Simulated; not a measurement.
The calculation used DFT PBE, scalar-relativistic, plane waves, PAW. Settings: cutoff 420 eV, Γ-centred meshes spaced at most about 0.3 Å⁻¹, and about 0.25 Å⁻¹ or finer for metals (2π included), Gaussian smearing. No spin polarisation.

Each guess is relaxed in cell and atoms at zero pressure, on a coarse mesh first where it starts far from rest and then on a converged one. The steps can't lower the symmetry of the start, but it can rise. Energies are static (0 K, no zero-point motion).

Two unrelaxed guesses for TiNb₃B:

Guess 1.

```
Ti Nb B
1.0
     4.07949    0.00000    0.00000
    -2.03975    3.53294    0.00000
     0.00000    0.00000    4.71923
Ti Nb B
1 3 1
Direct
  0.00000 0.00000 0.50000
  0.45771 0.00000 0.50000
  0.00000 0.45771 0.50000
  0.54229 0.54229 0.50000
  0.00000 0.00000 0.00000
```

Guess 2.

```
Ti Nb B
1.0
     4.20194    0.00000    0.00000
     0.00000    4.20194    0.00000
     0.00000    0.00000    4.20194
Ti Nb B
1 3 1
Direct
  0.50000 0.50000 0.50000
  0.00000 0.50000 0.50000
  0.50000 0.00000 0.50000
  0.50000 0.50000 0.00000
  0.00000 0.00000 0.00000
```

Question: Where do they end, and which end is lower?

Answer: Guess 1 ends lower, by 0.34 eV/atom. Guess 1: P-62m at 13.6 Å³/atom → P6/mmm at 20.9 Å³/atom; Guess 2: Pm-3m at 14.8 Å³/atom → Pm-3m (antiperovskite type) at 19.3 Å³/atom. Counting Nb or Ti atoms around B (for each partner element, those within 1.25 times its shortest distance or 1.15 times the sum of covalent radii, where it is the nearest in units of that sum or under 1.3; the shortest distance is added where it is long for a bond), the end of guess 1 has B 2 and the end of guess 2 has B 12 from 3.2 Å. End of guess 1. Conventional cell: a = 5.429 Å, c = 4.101 Å. Ti is surrounded by 2 B at 2.05 Å and 6 Nb at 2.71 Å; Nb is surrounded by 4 Nb at 2.71 Å and 2 Ti at 2.71 Å; B has 2 Ti at 2.05 Å. End of guess 2. Conventional cell: a = 4.585 Å. Ti has 6 Nb at 2.29 Å; Nb is surrounded by 2 Ti at 2.29 Å, 4 B at 3.24 Å and 8 Nb at 3.24 Å; around B lie 12 Nb at 3.24 Å.

Ends held by symmetry can be saddle points. Neither end is the lowest form computed: that has the antiperovskite type, space group Pm-3m (No. 221) and lies 1.54 eV/atom below the better end. Even the lowest of the cells shown lies +1.59 eV/atom against the elements. Some structure types and database cells were kept out of the candidates from the start, so a known form may be missing.
